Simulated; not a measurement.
input.yaml

```yaml
crystal:
  lattice:
    - [14.0, 0.0, 0.0]
    - [0.0, 14.4, 0.0]
    - [0.0, 0.0, 14.8]
  atoms:
    - { symbol: Ta, position: [0.5, 0.5, 0.5], spin: 5.0 }
  symmetry: { detect: false, time_reversal: true }
hamiltonian:
  xc: blyp
  pseudopotentials:
    kind: paw
    paw:
      Ta: "pseudopotentials/Ta.paw"
basis:
  ecutwfc: 420
  fft_grid_basis: typed
kpoints:
  mp_grid: { grid: [1, 1, 1], shift: [0, 0, 0] }
magnetization:
  spin_polarized: true
scf:
  occupations: { method: fermi_dirac, width: 0.01 }
```

and its output:

```
Warning: where an SCF of this run starts from atoms to list the orders of its open shells, Ta (site 0, from 0) starts with 3.00 μB on its 5d shell, in the place of the 5.00 μB that the deck gives it: its open shells can hold no more by Hund's first rule. To start from spheres of the given moment, type scf.initial_density.shell_occupations: []
Engine: dft, aarch64-unknown-linux-gnu
Pseudopotentials: kind: paw
Pseudopotential: Ta, paw, valence charge 13, recommended cutoff 420 eV (normal) 
Functional definition: BLYP
  parameter beta = 0.0042
  parameter a = 0.04918
  parameter b = 0.132
  parameter c = 0.2533
  parameter d = 0.349
  exchange = b88_x(beta = beta)
  correlation = lyp_c(a = a, b = b, c = c, d = d)
Crystal: 1 atoms, lattice volume = 2983.680 Å³
Basis set: ecut = 420 eV, 58327 PW (Γ), exchange–correlation on 192×200×200 points (8 copies of the dense FFT grid, shifted against one another)
Bands: 13, of which v1, the nominal top of the filled ones, is band 7 counted from 1 (6 counted from 0)
Symmetry: 1 space group operations
k-points: 1
Non-local potential: Ta, projectors of the file, l = 0: 3, l = 1: 2, l = 2: 2, l = 3: 1
PAW form: soft (Blöchl's): semilocal exchange-correlation on the pseudo side does not see the compensation charge
PAW frozen core: Ta, regenerated for the run's functional, and the local potential with it (the file was generated under x = pbe(κ = 0.804, μ = 0.2195149727645171), c = pbe(β = 0.06672455060314922))
PAW one-centre angular grid: Ta, 590 points (default); XC on 64 Gauss nodes
Initial density: superposition of atomic densities (neutral atoms: chi_scale 0, normalization atom)
Starting moments: Σ|m| = 5 μB on 1 of 1 site
Initial wavefunctions: pseudopotential atomic-orbital guess
Functional: x = b88, c = lyp
iter 1 solved again at ethr=2.88e-5 eV; its pass at ethr=3.10e-3 eV (dr2=3.75e-3 eV) is discarded
SCF iter   1: F=—  HF=-9948.973013 eV  |F-HF|=—  |Δ(HF+E_count)|=         —  Δρ=4.20e-4 (↑4.20e-4 ↓2.32e-4)  dr2=4.91e-3  dr2_m=2.59e-3  M=3.000 μB ∫|m|=3.005 μB  β_m=0.30  ethr=2.88e-5  ⟨swp⟩=2.5  Hψ=224  notcnv=0
Mixer restart at iter 1: flushing history
eigensolver tolerance schedule calibrated: the retry pair's looser diagonalisation under-reported the residual by θ = 0.24 (0.12/decade); ethr = c·dr2/N_el runs at the constant in force after the calibration composes with the one it found (an armed cap, an earlier calibration), c = 7.4e-2
spin=Collinear: Resta preconditioning applied to the charge; magnetization (m = ρ↑ − ρ↓) channel mixes plain (no charge-response kernel on spin).
SCF iter   2: F=—  HF=-9949.021384 eV  |F-HF|=—  |Δ(HF+E_count)|=         —  Δρ=5.24e-3 (↑5.24e-3 ↓1.62e-4)  dr2=2.72e-1  dr2_m=1.89e-1  M=3.000 μB ∫|m|=3.008 μB  β_m=0.30  ethr=2.81e-5  ⟨swp⟩=2.5  Hψ=48  notcnv=0
Mixer restart at iter 2: flushing history
SCF iter   3: F=—  HF=-9949.377140 eV  |F-HF|=—  |Δ(HF+E_count)|=         —  Δρ=4.23e-3 (↑4.23e-3 ↓1.22e-4)  dr2=1.77e-1  dr2_m=1.25e-1  M=3.000 μB ∫|m|=3.011 μB  β_m=1.00  ethr=2.81e-5  ⟨swp⟩=3.0  Hψ=59  notcnv=0
SCF iter   4: F=—  HF=-9949.295057 eV  |F-HF|=—  |Δ(HF+E_count)|=   8.21e-2  Δρ=2.04e-4 (↑2.04e-4 ↓9.69e-5)  dr2=6.21e-4  dr2_m=5.31e-4  M=3.000 μB ∫|m|=3.016 μB  β_m=0.30  ethr=2.86e-4  ⟨swp⟩=3.0  Hψ=60  notcnv=0
SCF iter   5: F=—  HF=-9949.296056 eV  |F-HF|=—  |Δ(HF+E_count)|=   9.99e-4  Δρ=1.48e-4 (↑1.48e-4 ↓7.14e-5)  dr2=2.82e-4  dr2_m=2.84e-4  M=3.000 μB ∫|m|=3.016 μB  β_m=0.64  ethr=3.55e-6  ⟨swp⟩=2.5  Hψ=55  notcnv=0  defer=1
SCF iter   6: F=—  HF=-9949.297093 eV  |F-HF|=—  |Δ(HF+E_count)|=   1.04e-3  Δρ=1.32e-5 (↑1.32e-5 ↓5.35e-6)  dr2=4.36e-6  dr2_m=1.82e-6  M=3.000 μB ∫|m|=3.017 μB  β_m=0.63  ethr=1.61e-6  ⟨swp⟩=2.0  Hψ=49  notcnv=0  defer=1
SCF iter   7: F=—  HF=-9949.297097 eV  |F-HF|=—  |Δ(HF+E_count)|=   4.23e-6  Δρ=1.36e-6 (↑1.36e-6 ↓1.11e-6)  dr2=5.20e-8  dr2_m=2.36e-8  M=3.000 μB ∫|m|=3.017 μB  β_m=0.80  ethr=2.49e-8  ⟨swp⟩=2.0  Hψ=50  notcnv=0  defer=1
SCF iter   8: F=—  HF=-9949.297097 eV  |F-HF|=—  |Δ(HF+E_count)|=   1.07e-7  Δρ=9.94e-7 (↑9.94e-7 ↓1.22e-7)  dr2=2.43e-8  dr2_m=6.88e-9  M=3.000 μB ∫|m|=3.017 μB  β_m=0.74  ethr=2.97e-10  ⟨swp⟩=1.0  Hψ=76  notcnv=0
iter 9 did not close the SCF: its close was put off for the exchange–correlation potential of the local minority spin (scf_convergence_deferred on its scf_iter line)
SCF iter   9: F=-9949.297097 eV  HF=-9949.297097 eV  |F-HF|=1.09e-9  |Δ(HF+E_count)|=   1.34e-9  Δρ=4.91e-7 (↑4.91e-7 ↓9.61e-8)  dr2=3.61e-9  dr2_m=2.04e-9  M=3.000 μB ∫|m|=3.017 μB  β_m=0.87  ethr=1.39e-10  ⟨swp⟩=2.0  Hψ=47  notcnv=0
SCF iter  10: F=-9949.297097 eV  HF=-9949.297097 eV  |F-HF|=1.00e-10  |Δ(HF+E_count)|=   2.74e-9  Δρ=2.20e-7 (↑2.20e-7 ↓3.73e-8)  dr2=7.84e-10  dr2_m=4.00e-10  M=3.000 μB ∫|m|=3.017 μB  ethr=2.06e-11  ⟨swp⟩=1.0  Hψ=68  notcnv=0
SCF 1 converged in 10 iterations: F = -9949.297097 eV  dr2 = 7.84e-10
iteration 10: the least curvature of the free energy that was read at this close is 0.001 (0.083 in the run's own bands): near zero (its residual is 0.002), and the free energy falls along no way that was tried (none was if the reading's last walks met no value under 0.05)
SCF converged after 10 iterations
Magnetization: 3.0000 μB (8.0000 up, 5.0000 down)
Absolute magnetization: 3.0174 μB (∫|ρ↑−ρ↓|, with the PAW one-centre terms)
Spin contamination: 0.0049 ħ² per cell (⟨S²⟩ above its minimum at these occupations)
Per-site moments (μB) at R_I (Å): [(3.000014110757353, 5.775)]
Free energy (F): -9949.297097 eV
Harris-Foulkes:  -9949.297097 eV  (|F-HF|=1.00e-10)
Internal energy: -9949.297097 eV  (E = F + TS)
E sigma→0 (E₀):  -9949.297097 eV
Fermi energy:    -3.637363 eV
--- Per-component energies (eV) ---
  E_band       = -398.469822
  E_kinetic    = 357.185016
  E_local      = -2430.951794  (includes V_loc(G=0)·N_el)
  E_nonlocal   = 14.943343
  E_hartree    = 980.507395
  E_xc         = -209.305562
  E_vxc        = -191.716219  (∫ρ·V_xc dr)
  E_paw        = -8422.291038  (= ΣΔE_a)
  E_vpaw       = -108.944696  (= ΣTr[D̂ρ^β])
  E_aug_tail   = 0.000171  (compensation charges beyond the density's cutoff)
  E_ewald      = -239.619320
  E_core_change = 0.234691  (= ΣΔE_core)
  E_smearing   = -0.000000  (= −TS)
  E_closure    = 0.000000  (closes the sum)
  Σ components = -9949.297097   (vs F -9949.297097, Δ=0.00e0)
--- Band table (eV) ---
  k-point 0 ↑: bands = ["-72.7149", "-39.2928", "-39.2928", "-39.2928", "-5.4096", "-3.9440", "-3.9440", "-3.9440", "-3.3348", "-3.3348", "-1.2248", "-1.2238", "-1.2226"]
  k-point 0 ↓: bands = ["-71.8045", "-38.0885", "-38.0885", "-38.0884", "-4.5650", "-2.6756", "-2.6756", "-2.1988", "-2.1987", "-2.1987", "-0.8835", "-0.8819", "-0.8798"]
```

Run time: a run of the calculation behind this took 49 s of wall time on 4 threads of Arm Neoverse V1, with a peak memory of 1.7 GiB. Command: `dft run input.yaml --threads 4 --pin off --max-ram 8192MiB --backend cpu --events-out ev --progress --plain --runs-dir out`. The host was shared, so the time is rough. The program was a development build.
